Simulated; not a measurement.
# Structure relaxation of GaH2

Computed with an electronic-structure code, DFT PBE, scalar-relativistic, plane waves, PAW. Cutoff 420 eV, Γ-centred k mesh, Gaussian smearing, no spin polarisation in the final step.

GaH2 was placed on the sites of a reported Th2Ag cell (I4/mcm, No. 140), with Ga in place of Ag, H in place of Th, at a guessed volume.

```
CELL_PARAMETERS angstrom
-2.72201 2.72201 2.09557
2.72201 -2.72201 2.09557
2.72201 2.72201 -2.09557
ATOMIC_POSITIONS crystal
Ga 0.75000 0.75000 0.00000
Ga 0.25000 0.25000 0.00000
H 0.15850 0.65850 0.81700
H 0.65850 0.84150 0.50000
H 0.84150 0.34150 0.18300
H 0.34150 0.15850 0.50000
```

Cell and atoms relax at zero pressure; the relaxation can't lower the symmetry of the start. After a coarse first stage the cell is made exact in the group found at 0.06 Å.

Energies over the elements count from the elements' standard structures at the same level (H₂ as a molecule), with no empirical corrections.

(1) Which crystal results?

(2) What are its volume, energy, density and gap?

Answers

(1) It keeps I4/mcm (No. 140), but not the shape of the type it started on. Conventional cell: a = 4.444 Å, c = 5.380 Å. Ga is coordinated by 8 H at 2.11 Å; H has 4 Ga at 2.11 Å and 5 H at 2.29–2.30 Å.

```
Ga H
1.0
    -2.22220    2.22220    2.68992
     2.22220   -2.22220    2.68992
     2.22220    2.22220   -2.68992
Ga H
2 4
Direct
  0.75000 0.75000 0.00000
  0.25000 0.25000 0.00000
  0.18252 0.68252 0.86504
  0.68252 0.81748 0.50000
  0.81748 0.31748 0.13496
  0.31748 0.18252 0.50000
```

(2) The volume per atom is 8.86 Å³, the density is 4.48 g/cm³ and the energy over the elements is 0.55 eV/atom. The gap on the 12×12×12 mesh is 0 eV (a metal).

The final run used a 12×12×12 mesh on its 6-atom cell and 0.10 eV smearing. The k mesh leaves about 4 meV/atom of noise in metals. Symmetry constrained the relaxation, so the result can be a saddle point.

Cost: 3 runs of about 1.4 core-minutes in all, on Arm Neoverse V1 (shared hosts).